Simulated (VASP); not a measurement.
InH2N: relaxation of the atoms with PBE+D3(BJ)

Slab: InH2N, a slab with vacuum.

```
CELL_PARAMETERS angstrom
3.47334 0.00000 0.00000
-1.73667 3.06939 0.00000
0.00000 0.00000 32.00000
ATOMIC_POSITIONS crystal
In 0.33333 0.66667 0.51251
N 0.66667 0.33333 0.48766
H 0.33333 0.66667 0.56639
H 0.66667 0.33333 0.45563
```

The cell was built by a generator and needn't be a form met in nature.

The cell isn't the ideal one: strain along x -0.020, atoms relaxed.

```yaml
Program: VASP 6.6.1
Task: relaxation of the atoms
Functional: PBE
Dispersion: D3(BJ)
Potentials_or_basis: VASP PAW PBE potentials, release 64 (In_d, N, H)
Cutoff: 520 eV
k_mesh: 9 × 9 × 1
Occupations: gaussian, width 0.02 eV
Spin: no spin polarisation
Dipole_correction: yes
Further_INCAR_settings: ALGO = Fast; EDIFF = 1e-06; IBRION = 2; EDIFFG = -0.01; NSW = 60
```

```yaml
Energy_gained_by_relaxing: 0.9 meV/atom
Ionic_steps: 20
Largest_force_after_relaxing: 0.009 eV/Å
Band_gap_on_the_k_mesh: 2.26 eV, direct
Dispersion_energy_per_atom: -0.074 eV
```

Forces on the atoms (eV/Å):
```
In   0.000 -0.005  0.005
N    0.000 -0.005  0.005
H    0.000  0.005 -0.008
H    0.000  0.005 -0.002
```

The path:
| step | energy change (eV) | largest force (eV/Å) | pressure (GPa) |
| --- | --- | --- | --- |
| 1 | 0.0000 | 0.2731 | 0.23 |
| 2 | -0.0007 | 0.4239 | 0.23 |
| 3 | -0.0020 | 0.2262 | 0.23 |
| 4 | -0.0022 | 0.1983 | 0.14 |
| 5 | -0.0030 | 0.0933 | 0.18 |
| 6 | -0.0033 | 0.0374 | 0.16 |
| 7 | -0.0033 | 0.0315 | 0.15 |
| 8 | -0.0034 | 0.0137 | 0.14 |
| 9 | -0.0034 | 0.0168 | 0.14 |
| 10 | -0.0034 | 0.0190 | 0.14 |
| 11 | -0.0034 | 0.0457 | 0.14 |
| 12 | -0.0035 | 0.0203 | 0.14 |
| 13 | -0.0035 | 0.0214 | 0.14 |
| 14 | -0.0035 | 0.0253 | 0.14 |
| 15 | -0.0035 | 0.0356 | 0.14 |
| 16 | -0.0036 | 0.0216 | 0.14 |
| 17 | -0.0036 | 0.0250 | 0.13 |
| 18 | -0.0036 | 0.0140 | 0.14 |
| 19 | -0.0036 | 0.0110 | 0.14 |
| 20 | -0.0036 | 0.0095 | 0.14 |

Final structure:
```
In N H
1.0
     3.47334    0.00000    0.00000
    -1.73667    3.06939    0.00000
     0.00000    0.00000   32.00000
In N H
1 1 2
Direct
  0.33434 0.66868 0.51283
  0.66490 0.32980 0.48736
  0.33593 0.67186 0.56666
  0.66483 0.32966 0.45534
```

Levels at points of the mesh, in eV from the valence-band top:
```tsv
k point	band 6	band 7	band 8	band 9	band 10	band 11	band 12	band 13	band 14
(0.00, 0.00, 0.00)	-12.42	-6.19	-1.92	-0.11	0.00	2.26	4.01	4.44	5.09
```

It took 16 min on 1 thread of Intel(R) Xeon(R) Platinum 8375C CPU @ 2.90GHz (Ice Lake), with other jobs on the host, peak memory 0.59 GiB.

Caveat: spin-orbit coupling is left out, which moves the levels of the heavy elements.
